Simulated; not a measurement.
The calculation used DFT PBE, scalar-relativistic, plane waves, PAW. Settings of the last relaxation (6-atom cell): 420 eV, 12×12×6 k points, Gaussian smearing of 0.10 eV, no spin polarisation.

Formation energies are uncorrected and count from the elements' standard states at the same level.

**Question.** Find a candidate tetragonal metal that holds Ti and 2 more elements, with a formation energy near −1.21 eV/atom and about 14 Å³ per atom, in a cell of 6 atoms.

**Answer.** ZrTiN, space group P4/nmm (No. 129). Zr is surrounded by 5 N at 2.27–2.30 Å, 4 Ti at 3.14 Å and 8 Zr at 3.17–3.25 Å; Ti is surrounded by 1 N at 2.06 Å, 4 Ti at 2.79 Å, 4 Zr at 3.14 Å and 4 Ti at 3.25 Å; N is surrounded by 1 Ti at 2.06 Å and 5 Zr at 2.27–2.30 Å.

```yaml
crystal:
  lattice:
    - [3.25226, 0.00000, 0.00000]
    - [0.00000, 3.25226, 0.00000]
    - [0.00000, 0.00000, 8.05300]
  atoms:
    - { symbol: Zr, position: [0.00000, 0.50000, 0.63563] }
    - { symbol: Zr, position: [0.50000, 0.00000, 0.36437] }
    - { symbol: Ti, position: [0.00000, 0.50000, 0.09831] }
    - { symbol: Ti, position: [0.50000, 0.00000, 0.90169] }
    - { symbol: N, position: [0.00000, 0.50000, 0.35403] }
    - { symbol: N, position: [0.50000, 0.00000, 0.64597] }
```

| Property | Result |
| --- | --- |
| Volume per atom | 14.20 Å³ |
| Density | 5.97 g/cm³ |
| Formation energy | −1.21 eV/atom |
| Gap on the 12×12×6 mesh of the 6-atom cell | 0 eV (a metal) |

The structure comes from a generated guess, relaxed at this level; another structure or a mixture of phases may lie lower. Other answers may fit too; this one was computed.

A later test with randomly moved atoms came back to the same energy, though modes that don't fit the test's cell weren't probed.

Wall times with 6 atoms in the input, where recorded: PBE single point (3 runs), 2.1 to 5.2 s each; PBE cell relaxation, 15 s. They ran on 4 threads of Intel Xeon Platinum 8259CL (Skylake/Cascade Lake). Launch command: `dft run input.yaml --threads 4 --pin off --max-ram 8192MiB --backend cpu --events-out ev --progress --plain --runs-dir out`. Each time covers all that its run computed. The hosts were shared with other jobs. The program was a development build.
